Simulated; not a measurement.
**TiWN₂: rattling a relaxed structure**

The structure comes from a generated guess, relaxed at this level; another structure or a mixture of phases may lie lower.

Computed with DFT PBE, scalar-relativistic, plane waves, PAW. Cutoff 420 eV; k points 18×18×8 on the computed 4-atom cell (Γ-centred); Gaussian smearing, width 0.10 eV; no spin polarisation.

The cell below (4 atoms, space group P-6m2 (No. 187)) is relaxed within its symmetry.

```
Ti W N
1.0
     2.86889    0.00000    0.00000
    -1.43444    2.48453    0.00000
     0.00000    0.00000    5.62277
Ti W N
1 1 2
Direct
  0.33333 0.66667 0.50000
  0.33333 0.66667 0.00000
  0.00000 0.00000 0.75822
  0.00000 0.00000 0.24178
```

For the test a repeat of it with 8 atoms (edges 2.87, 4.97, 5.62 Å) was strained at random (σ = 1.5 % a component), the atoms were moved at random (σ = 0.15 Å), and all was relaxed again on a coarse 8×4×4 mesh (in the run’s order of axes) with 0.20 eV smearing, with no symmetry imposed.

These runs have no spin–orbit coupling, which can matter for W.

Problem. Does it come back?

Solution. It returns, within 1 meV/atom of the unmoved cell on that mesh and with the same symmetry when read at 0.1 Å. So it is stable against the distortions that fit this cell and that this random move excites. Modes that don't fit the cell aren't tested.

Wall times, where recorded: PBE single point (8 atoms), 6.6 s; PBE cell relaxation (2 runs, 4 to 8 atoms), 49 to 83 s each. They ran on one thread of Intel Xeon 6975P-C (Granite Rapids). Launch command: `dft run input.yaml --threads 1 --pin off --max-ram 2560MiB --backend cpu --events-out ev --progress --plain --runs-dir out`. This isn't a like-for-like benchmark. The hosts were shared, and the program was a development build.
